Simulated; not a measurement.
Is this InGa₃N₄ structure a true minimum?

The structure comes from a generated guess, relaxed at this level; another structure or a mixture of phases may lie lower.

Computed with DFT PBE, scalar-relativistic, plane waves, PAW. Cutoff 420 eV; k points 8×8×4 on the computed 8-atom cell (Γ-centred); Gaussian smearing, width 0.02 eV; no spin polarisation.

The cell below (8 atoms, space group P-4m2 (No. 115)) is relaxed within its symmetry.

```yaml
crystal:
  lattice:
    - [3.29411, 0.00000, 0.00000]
    - [0.00000, 3.29411, 0.00000]
    - [0.00000, 0.00000, 9.39751]
  atoms:
    - { symbol: In, position: [0.00000, 0.00000, 0.00000] }
    - { symbol: Ga, position: [0.50000, 0.50000, 0.26405] }
    - { symbol: Ga, position: [0.00000, 0.00000, 0.50000] }
    - { symbol: Ga, position: [0.50000, 0.50000, 0.73594] }
    - { symbol: N, position: [0.50000, 0.00000, 0.14743] }
    - { symbol: N, position: [0.00000, 0.50000, 0.38215] }
    - { symbol: N, position: [0.50000, 0.00000, 0.61785] }
    - { symbol: N, position: [0.00000, 0.50000, 0.85257] }
```

For the test it was strained at random (σ = 1.5 % a component), the atoms were moved at random (σ = 0.10 Å), and all was relaxed again on a coarse 4×4×2 mesh (in the run’s order of axes) with 0.10 eV smearing, with no symmetry imposed.

Task: What happens?

Result: It returns, within 1 meV/atom of the unmoved cell on that mesh and with the same symmetry when read at 0.1 Å. So it is stable against the distortions that fit this cell and that this random move excites. Modes that don't fit the cell aren't tested.

Wall time of the runs with 8 atoms in the input, where recorded: PBE single point, 0.7 s; PBE cell relaxation (2 runs), 6 to 7.4 s each. They ran on 4 threads of Intel Xeon 6975P-C (Granite Rapids). Launch command: `dft run input.yaml --threads 4 --pin off --max-ram 8192MiB --backend cpu --events-out ev --progress --plain --runs-dir out`. The times give a sense of scale, and aren't a controlled comparison. The hosts were shared, and the program was a development build.
